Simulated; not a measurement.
Method: DFT PBE, scalar-relativistic, plane waves, PAW. Cutoff 420 eV, Γ-centred meshes of about 0.25 Å⁻¹ or finer for metals and 0.3 Å⁻¹ for insulators (2π included), Gaussian smearing. No spin polarisation.

These are static total energies at zero pressure.

Two relaxed structures of Cu₃Te₃As:

A.

```xyz
7
Lattice="-2.6770 2.7174 5.1712 2.6770 -2.7174 5.1712 2.6770 2.7174 -5.1712" Properties=species:S:1:pos:R:3 pbc="T T T"
Cu    0.0000    0.0000    2.7441
Cu    0.0000    0.0000    7.5982
Cu    0.0000    2.7174    0.0000
Te    0.0000    0.0000    0.0000
Te    2.6770    0.0000    2.5120
Te    0.0000    2.7174    2.6592
As    0.0000    0.0000    5.1712
```

B.

```xyz
7
Lattice="6.2324 0.0000 0.0000 0.0000 3.9509 0.0000 -0.2491 0.0000 7.1041" Properties=species:S:1:pos:R:3 pbc="T T T"
Cu    4.0568    1.9755    0.9073
Cu    0.7378    0.0000    2.4472
Cu    5.3463    1.9755    6.0271
Te    5.3355    0.0000    4.4296
Te    3.3068    0.0000    2.4187
Te    1.8863    1.9755    6.2907
As    0.2637    1.9755    1.1598
```

Task: Which is lower in energy, and by how much?

Result: B is lower, by 88 meV/atom. A has space group Immm (No. 71), 21.5 Å³/atom and no gap on its mesh; B has space group Pm (No. 6), 25.0 Å³/atom and no gap. Counting Cu or Te atoms around As (for each partner element, those within 1.25 times its shortest distance or 1.15 times the sum of covalent radii, where it is the nearest in units of that sum or under 1.3), A has As 4 and B has As 5. B holds Te–Te pairs (shortest 2.86 Å); in A the shortest Te–Te distance is 3.67 Å. The lower one is the more open, so pressure narrows the difference. Even the lower one lies +0.07 eV/atom against the reference forms of the elements (uncorrected), so neither is stable at this level. In A, around Cu on a site of symmetry mm2 lie 1 As at 2.43 Å and 5 Te at 2.69–2.74 Å; around Te on a site of symmetry mmm lie 4 Cu at 2.72–2.74 Å; As is surrounded by 2 Cu at 2.43 Å and 2 Cu at 2.68 Å; 2 more sites not described. In B, around Cu on its first site lie 1 As at 2.45 Å, 1 Cu at 2.51 Å and 3 Te at 2.58–2.60 Å; around Te on its first site lie 3 Cu at 2.54–2.57 Å and 1 Te at 2.86 Å; As has 4 Cu at 2.41–2.45 Å and 1 Te at 2.72 Å; 4 more sites not described. Both come from trial cells of a structure search.

Spin–orbit coupling, which can matter for Te, is left out. Cells relaxed within their symmetry can be saddle points.

Run times: of two of the runs behind this (PBE cell relaxation; inputs of 7 atoms), the shorter needed 5.2 min of wall time and the longer 5.4 min, on 1 to 4 threads of Arm Neoverse V1. Launch command of the longer: `dft run input.yaml --threads 4 --pin off --max-ram 10240MiB --backend cpu --events-out ev --progress --plain --runs-dir out`. The hosts were shared with other jobs. The program was a development build.
